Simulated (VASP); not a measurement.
Runs of VASP 6.6.1 on Cu5C2. The cell holds a slab with vacuum, 7 atoms: a = 2.556 Å, b = 2.556 Å, c = 24.748 Å, α = 90.00°, β = 90.00°, γ = 120.00°. The cell was built by a generator and needn't be a form met in nature.

| level | gap on the mesh (eV) | largest force (eV/Å) |
| --- | --- | --- |
| optB88-vdW | none | 0.03 |
| optB86b-vdW | none | 0.12 |
| vdW-DF2 | none | (a) |
| vdW-DF | none | (b) |
| rev-vdW-DF2 | none | 0.10 |

Alike in all rows: task single point; potentials or basis VASP PAW PBE potentials, release 64 (Cu, C); no spin polarisation; cell as given; k mesh 12 × 12 × 1; cutoff (eV) 520; smearing fermi-dirac 0.05 eV.

Problem. Estimate the missing entries.

Solution. (a) 0.48; (b) 0.30.

Caveats: the PAW data sets were made with another functional, which shifts forces and pressure a little.

A k mesh can miss the band edges.

A gap of «none» marks a metal or a gap under the smearing width.

Not every run made on this cell is shown here.

Timing: 5 timed runs behind this (inputs of 7 atoms) needed 8.7 to 10 min of wall time each (median 9.4 min), on one MPI rank of Intel Xeon Platinum 8259CL (Skylake/Cascade Lake). The hosts were shared with other jobs, which can slow a run.
